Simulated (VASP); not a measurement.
Set up this calculation in VASP 6.6.1, as the native input.

| Property | Result |
| --- | --- |
| Task | single point |
| Functional | PBE |
| Potentials or basis | VASP PAW PBE potentials, release 64 (Cs_sv, H) |
| Cutoff | 520 eV |
| k mesh | 6 × 6 × 6 |
| Occupations | fermi-dirac, width 0.02 eV |
| Spin | no spin polarisation |
| Dipole correction | no |
| Further INCAR settings | ALGO = Fast; EDIFF = 1e-06; NBANDS = 12 |

The structure of CsH lies in POSCAR:

```
CsH
1.0
    0.0000000000      3.4951746506      3.4175817734
    3.4951746506      0.0000000000      3.4175817734
    3.4951746506      3.4951746506      0.0000000000
Cs H
1 1
Direct
    0.0000000000      0.0000000000      0.0000000000
    0.2500000000      0.2500000000      0.2500000000
```

The cell was built by a generator and needn't be a form met in nature.

The cell isn't the ideal one: uniaxial_z strain -2.2%.

These files were run (other wordings do the same):

INCAR

```
PREC     = Accurate       # precision mode
ENCUT    = 520            # plane-wave cutoff, eV
EDIFF    = 1E-6           # SCF threshold, eV
ISMEAR   = -1             # smearing method
SIGMA    = 0.02           # smearing width, eV
LREAL    = False          # projectors in reciprocal space
LASPH    = True           # aspherical terms in the spheres
NELM     = 80             # most SCF steps
ALGO     = Fast           # electronic algorithm
ISIF     = 2              # what is computed and relaxed
LWAVE    = False          # write WAVECAR
LCHARG   = False          # write CHGCAR
GGA      = PE             # functional
NBANDS   = 12             # bands
```

KPOINTS

```
regular mesh
0
Gamma
  6 6 6
```

Potentials or basis: VASP PAW PBE potentials, release 64 (Cs_sv, H).

Launch:

```console
$ cat potpaw_PBE.64/Cs_sv/POTCAR potpaw_PBE.64/H/POTCAR > POTCAR
$ mpirun -np 1 vasp_std > vasp.out
```

Results of the run:

```json
{
 "Pressure": "0.2 GPa",
 "Band gap on the k mesh": "2.85 eV, indirect (least direct gap 2.88 eV)"
}
```

Caveat: spin-orbit coupling is left out, which moves the levels of the heavy elements.

It took 54 s on 1 thread of AMD EPYC 7R43 64-Core Processor (Zen 3), on a shared host, peak memory 0.18 GiB.
